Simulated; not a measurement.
CsI, h-MgO type, relaxed with r2SCAN. It is hexagonal, P6_3/mmc (No. 194); a = 6.635 Å, c = 7.731 Å in the conventional setting, 73.70 Å³ an atom. Around Cs lie 5 I at 3.83–3.87 Å; around I lie 5 Cs at 3.83–3.87 Å.

```cif
data_structure
_symmetry_space_group_name_H-M 'P6_3/mmc'
_symmetry_Int_Tables_number 194
_cell_length_a 6.6353
_cell_length_b 6.6353
_cell_length_c 7.7314
_cell_angle_alpha 90.000
_cell_angle_beta 90.000
_cell_angle_gamma 120.000
_cell_volume 294.79
loop_
_atom_site_label
_atom_site_type_symbol
_atom_site_symmetry_multiplicity
_atom_site_Wyckoff_symbol
_atom_site_fract_x
_atom_site_fract_y
_atom_site_fract_z
_atom_site_occupancy
Cs1 Cs 2 c 0.33333 0.66667 0.25000 1
I1 I 2 d 0.66667 0.33333 0.25000 1
```

3 runs of a PAW code on this cell differ in the functional (and in the settings that go with it). Levels are in eV from each run's valence top; v1 is the last filled band, c1 the first empty one.

Run A, mean stress -0.9 GPa (compression positive):

| point | v4 | v3 | v2 | v1 | c1 | c2 |
| --- | --- | --- | --- | --- | --- | --- |
| Γ | -0.26 | -0.26 | -0.25 | 0.00 | 3.50 | 5.32 |
| M | -0.24 | -0.19 | -0.11 | -0.11 | 4.82 | 4.93 |
| K | -0.25 | -0.15 | -0.15 | -0.07 | 4.50 | 4.58 |
| A | -0.31 | -0.31 | -0.31 | -0.31 | 4.42 | 4.42 |

Run B, mean stress +0.1 GPa (compression positive):

| point | v4 | v3 | v2 | v1 | c1 | c2 |
| --- | --- | --- | --- | --- | --- | --- |
| Γ | -0.25 | -0.25 | -0.24 | 0.00 | 3.74 | 5.51 |
| M | -0.23 | -0.18 | -0.11 | -0.11 | 4.95 | 5.12 |
| K | -0.25 | -0.15 | -0.15 | -0.07 | 4.69 | 4.72 |
| A | -0.30 | -0.30 | -0.30 | -0.30 | 4.62 | 4.62 |

Run C, mean stress 0.0 GPa (compression positive):

| point | v4 | v3 | v2 | v1 | c1 | c2 |
| --- | --- | --- | --- | --- | --- | --- |
| Γ | -0.25 | -0.25 | -0.24 | 0.00 | 4.31 | 6.03 |
| M | -0.24 | -0.18 | -0.11 | -0.11 | 5.42 | 5.61 |
| K | -0.25 | -0.15 | -0.15 | -0.08 | 5.14 | 5.19 |
| A | -0.30 | -0.30 | -0.30 | -0.30 | 5.19 | 5.19 |

Problem. Match the runs to LDA, PBE, r2SCAN.

Solution. A is LDA, B is PBE, C is r2SCAN. In order of the gap: LDA 3.50, PBE 3.74, r2SCAN 4.31 eV.

Simulation only: spin-unpolarised, and no claim that this is the phase found in nature.

No spin-orbit coupling is included; it can move band edges with weight on the heavy atoms by tenths of an eV.

Wall-clock times with 4 atoms in the input: LDA single point, 12 s; PBE band structure, 24 s; r2SCAN single point, 28 s; PBE relaxation, 42 s; r2SCAN relaxation, 65 s. They ran on 2 threads (processor not recorded). This isn't a like-for-like benchmark. The program was a development build.
